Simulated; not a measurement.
input.yaml

```yaml
crystal:
  lattice:
    - [6.5300519841, 0.0, 0.0]
    - [-3.2650259921, 5.6551909063, 0.0]
    - [0.0, 0.0, 3.9030279959]
  atoms:
    - { symbol: Ca, position: [1.0, 1.0, 0.0] }
    - { symbol: Ca, position: [0.3333333333, 0.6666666667, 0.5] }
    - { symbol: Ca, position: [0.6666666667, 0.3333333333, 0.5] }
hamiltonian:
  xc: revpbe
  pseudopotentials:
    kind: paw
    paw:
      Ca: "pseudopotentials/Ca.paw"
basis:
  ecutwfc: 420
  fft_grid_basis: typed
kpoints:
  mp_grid: { grid: [7, 7, 9], shift: [0, 0, 0] }
magnetization:
  spin_polarized: false
scf:
  occupations: { method: fermi_dirac, width: 0.1 }
  lower_state_search: "off"
output:
  stress: true
```

Output

```
Engine: dft, aarch64-unknown-linux-gnu
Pseudopotentials: kind: paw
Pseudopotential: Ca, paw, valence charge 10, recommended cutoff 420 eV (normal) 
Functional definition: revPBE
  parameter kappa = 1.245
  parameter beta = 0.06672455060314922
  exchange = pbe_x(kappa = kappa, mu = beta*pi^2/3)
  correlation = pbe_c(beta = beta)
Crystal: 3 atoms, lattice volume = 144.134 Å³
Basis set: ecut = 420 eV, 2797 PW (Γ)
Bands: 19, of which v1, the nominal top of the filled ones, is band 15 counted from 1 (14 counted from 0)
Symmetry: 24 space group operations
Space group: P6/mmm (ITA 191), of the structure as read, at distance tolerance 5.2e-5 Å
k-points: 40 of 441
Non-local potential: Ca, projectors of the file, l = 0: 3, l = 1: 2, l = 2: 2
PAW form: soft (Blöchl's): semilocal exchange-correlation on the pseudo side does not see the compensation charge
PAW frozen core: Ca, regenerated for the run's functional, and the local potential with it (the file was generated under x = pbe(κ = 0.804, μ = 0.2195149727645171), c = pbe(β = 0.06672455060314922))
PAW one-centre angular grid: Ca, 110 points (default); XC on 64 Gauss nodes
Initial density: superposition of atomic densities (neutral atoms: chi_scale 0, normalization atom), corrected by the library's trained network
Initial wavefunctions: pseudopotential atomic-orbital guess
Functional: x = revpbe(κ = 1.245, μ = 0.2195149727645171), c = pbe(β = 0.06672455060314922)
SCF iter   1: F=—  HF=-5459.824956 eV  |F-HF|=—  |Δ(HF+E_count)|=         —  Δρ=1.41e-3  dr2=4.21e-3  ethr=1.77e-3  ⟨swp⟩=8.7  Hψ=9444  notcnv=0
automatic band count: the SCF goes on with 23 bands, as 19 were too few: the levels above may hold too much charge
SCF iter   2: F=—  HF=-5459.826862 eV  |F-HF|=—  |Δ(HF+E_count)|=   1.91e-3  Δρ=9.00e-4  dr2=1.79e-3  ethr=1.40e-5  ⟨swp⟩=1.8  Hψ=1331  notcnv=0
SCF iter   3: F=—  HF=-5459.827315 eV  |F-HF|=—  |Δ(HF+E_count)|=   4.53e-4  Δρ=2.15e-4  dr2=1.50e-4  ethr=5.98e-6  ⟨swp⟩=2.1  Hψ=1117  notcnv=0
SCF iter   4: F=—  HF=-5459.827301 eV  |F-HF|=—  |Δ(HF+E_count)|=   1.48e-5  Δρ=7.67e-5  dr2=8.07e-6  ethr=5.00e-7  ⟨swp⟩=2.7  Hψ=1483  notcnv=0
SCF iter   5: F=—  HF=-5459.827302 eV  |F-HF|=—  |Δ(HF+E_count)|=   9.35e-7  Δρ=1.24e-5  dr2=2.40e-7  ethr=2.69e-8  ⟨swp⟩=2.0  Hψ=1081  notcnv=0
SCF iter   6: F=-5459.827302 eV  HF=-5459.827302 eV  |F-HF|=2.52e-9  |Δ(HF+E_count)|=   2.99e-8  Δρ=3.46e-6  dr2=2.87e-8  ethr=3.33e-10  ⟨swp⟩=4.2  Hψ=2839  notcnv=0
SCF 1 converged in 6 iterations: F = -5459.827302 eV  dr2 = 2.87e-8
SCF converged after 6 iterations
Free energy (F): -5459.827302 eV
Harris-Foulkes:  -5459.827302 eV  (|F-HF|=2.52e-9)
Internal energy: -5459.683461 eV  (E = F + TS)
E sigma→0 (E₀):  -5459.755381 eV
Entropy (-TS):   -0.143841 eV (-47.947 meV/atom)
Fermi energy:    4.192630 eV
--- Per-component energies (eV) ---
  E_band       = -557.503395
  E_kinetic    = 823.712461
  E_local      = -2664.734258  (includes V_loc(G=0)·N_el)
  E_nonlocal   = 188.040439
  E_hartree    = 896.993066
  E_xc         = -407.696963
  E_vxc        = -506.626204  (∫ρ·V_xc dr)
  E_paw        = -2582.449913  (= ΣΔE_a)
  E_vpaw       = -191.886657  (= ΣTr[D̂ρ^β])
  E_aug_tail   = -0.000019  (compensation charges beyond the density's cutoff)
  E_ewald      = -1713.436049
  E_core_change = -0.112224  (= ΣΔE_core)
  E_smearing   = -0.143841  (= −TS)
  E_closure    = -0.000000  (closes the sum)
  Σ components = -5459.827302   (vs F -5459.827302, Δ=0.00e0)
--- Stress (GPa, compression-positive) ---
       -1.100065      -0.000000       0.000000
        0.000000      -1.100065       0.000000
        0.000000       0.000000      -1.047207
  P = ⅓ Tr σ = -1.0824 GPa (-10.824 kbar)
```

Time and hardware: the revPBE equation of state behind this (3 atoms in its input) took 3.4 s of wall time on 2 threads (processor not recorded). The program was a development build.
